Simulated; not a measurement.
The calculation used an electronic-structure code, DFT PBE, scalar-relativistic, plane waves, PAW. Settings: cutoff 420 eV, Γ-centred meshes spaced at most about 0.3 Å⁻¹, and about 0.25 Å⁻¹ or finer for metals (2π included), Gaussian smearing. No spin polarisation.

These are static total energies at zero pressure.

Compare these two cells of Ge6Pd, each relaxed at this level.

A.

```
CELL_PARAMETERS angstrom
4.30048 -4.23430 0.00000
4.30048 4.23430 0.00000
0.00000 0.00000 7.43643
ATOMIC_POSITIONS crystal
Ge 0.84704 0.15296 0.03183
Ge 0.84704 0.15296 0.46817
Ge 0.15296 0.84704 0.96817
Ge 0.15296 0.84704 0.53183
Ge 0.94359 0.49894 0.25000
Ge 0.05641 0.50106 0.75000
Ge 0.49894 0.94359 0.75000
Ge 0.50106 0.05641 0.25000
Ge 0.65865 0.65865 0.00000
Ge 0.65865 0.65865 0.50000
Ge 0.34135 0.34135 0.00000
Ge 0.34135 0.34135 0.50000
Pd 0.67470 0.32531 0.75000
Pd 0.32531 0.67470 0.25000
```

B.

```
CELL_PARAMETERS angstrom
-1.99276 1.99276 8.72316
1.99276 -1.99276 8.72316
1.99276 1.99276 -8.72316
ATOMIC_POSITIONS crystal
Ge 0.40346 0.90346 0.50000
Ge 0.90346 0.40346 0.50000
Ge 0.09654 0.59654 0.50000
Ge 0.59654 0.09654 0.50000
Ge 0.25000 0.75000 0.50000
Ge 0.75000 0.25000 0.50000
Pd 0.00000 0.00000 0.00000
```

**Question.** Which would you expect to be lower, and how large is the difference?

**Answer.** A is lower, by 56 meV/atom. A has space group Cmcm (No. 63), 19.3 Å³/atom and no gap on its mesh; B has space group I4/mmm (No. 139), 19.8 Å³/atom and no gap. A holds Ge–Ge nets (shortest 2.63 Å); in B the shortest Ge–Ge distance is 2.68 Å, near bonding range too. Even the lower one lies +0.04 eV/atom against the reference forms of the elements (uncorrected), so neither is stable at this level. In A, Ge on a site of symmetry m has 1 Pd at 2.55 Å, 3 Ge at 2.63–2.71 Å and 7 Ge at 3.22–3.25 Å; around Ge on a second site of symmetry m lie 1 Pd at 2.55 Å, 4 Ge at 2.70–2.71 Å and 4 Ge at 3.17–3.24 Å; around Pd lie 4 Ge at 2.55 Å and 4 Ge at 2.74 Å; 1 more site not described. In B, Ge on a site of symmetry 2mm has 2 Pd at 2.61 Å and 5 Ge at 2.68–2.82 Å; Ge on a site of symmetry -4m2 is surrounded by 6 Ge at 2.68–2.82 Å; around Pd lie 8 Ge at 2.61 Å. Both come from invented guesses. The lowest form computed isn't among them: it has space group P-3m1 (No. 164), 23.0 Å³/atom and lies 57 meV/atom below the best shown.

Cells relaxed within their symmetry can be saddle points. Some types were kept out of the candidates beforehand, so the set may lack a known form.

The preference for A probably reflects how palladium is shared among the germanium atoms. In A every Ge site has a Pd neighbour, whereas in B the -4m2 site has only Ge around it, at distances stretched well beyond the bond in diamond-type germanium. Such Ge loses much of its directional sp³ bonding without gaining Pd d–Ge p bonding in return.

The P-3m1 form is much more open, at 23.0 Å³/atom, which suggests that a composition this rich in germanium does better by keeping a covalent, low-coordinate Ge framework than by packing densely. Density alone doesn't set the order, however, since A is both denser and lower in energy than B.

Because P-3m1 lies 57 meV/atom below A, it should fall slightly below the elements, so the positive energy of A belongs to that structure and not to the composition. That small margin doesn't make Ge6Pd a stable compound: the harder test is decomposition into the known monogermanide PdGe and germanium, which isn't computed here.
